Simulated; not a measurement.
# Kick test of a cell of ZrBr3

The cell was found from a proposed guess, not taken from experiment.

The calculation used DFT PBE, scalar-relativistic, plane waves, PAW. Cutoff 420 eV; k points 6×6×6 on the computed 8-atom cell (Γ-centred); Gaussian smearing, width 0.10 eV; no spin polarisation.

The cell below (8 atoms, space group P6_3/mcm (No. 193)) is relaxed within its symmetry.

```
Zr Br
1.0
     7.59018    0.00000    0.00000
    -3.79509    6.57329    0.00000
     0.00000    0.00000    6.26216
Zr Br
2 6
Direct
  0.00000 0.00000 0.00000
  0.00000 0.00000 0.50000
  0.70882 0.70882 0.25000
  0.70882 0.00000 0.75000
  0.29118 0.29118 0.75000
  0.00000 0.29118 0.25000
  0.29118 0.00000 0.25000
  0.00000 0.70882 0.75000
```

For the test it was strained at random (σ = 1.5 % a component), the atoms were moved at random (σ = 0.05 Å), and all was relaxed again on a coarse 4×3×3 mesh (in the run’s order of axes) with 0.20 eV smearing, with no symmetry imposed.

No dispersion correction is applied, so the spacing and binding between layers, chains or molecules are poorly described. The cell is a metal run without spin; a magnetic state may lie lower.

Q: Does it come back?

A: It doesn't return. The energy falls by 7 meV/atom on that mesh, the volume changes by 2.9 %, and the end has space group C2 (No. 5) at a loose tolerance. Relaxed again on a 6×6×6 mesh with 0.01 eV smearing, the new structure lies 5 meV/atom below the first (mesh in the axes of the run's cell; the cell below is made exact in the group named). Space group C2 (No. 5), monoclinic, a = 13.187 Å, b = 7.703 Å, c = 6.327 Å, β = 90.6°. Zr has 6 Br at 2.69–2.73 Å, 1 Zr at 3.01 Å and 1 Zr at 3.32 Å; around Br on a site of symmetry 1 lie 2 Zr at 2.73 Å; around Br on a second site of symmetry 1 lie 2 Zr at 2.69 Å; Br on a site of symmetry 2 has 2 Zr at 2.73 Å; 1 more site not described.

```
Zr Br
1.0
     6.59329   -3.85146    0.00000
     6.59329    3.85146    0.00000
    -0.06733    0.00000    6.32681
Zr Br
2 6
Direct
  0.99984 0.00032 0.76224
  0.99968 0.00016 0.23776
  0.71616 0.99866 0.49686
  0.99797 0.70957 0.99664
  0.29043 0.00203 0.00336
  0.28166 0.71834 0.50000
  0.00134 0.28384 0.50314
  0.71073 0.28927 0.00000
```

Wall times with 8 atoms in the input, where recorded: PBE single point, 3.9 s; PBE cell relaxation (3 runs), 24 s to 2.6 min each. They ran on one thread of Intel Xeon 6975P-C (Granite Rapids). Launch command: `dft run input.yaml --threads 1 --pin off --max-ram 2560MiB --backend cpu --events-out ev --progress --plain --runs-dir out`. Each time covers all that its run computed. The hosts were shared with other jobs. The program was a development build.
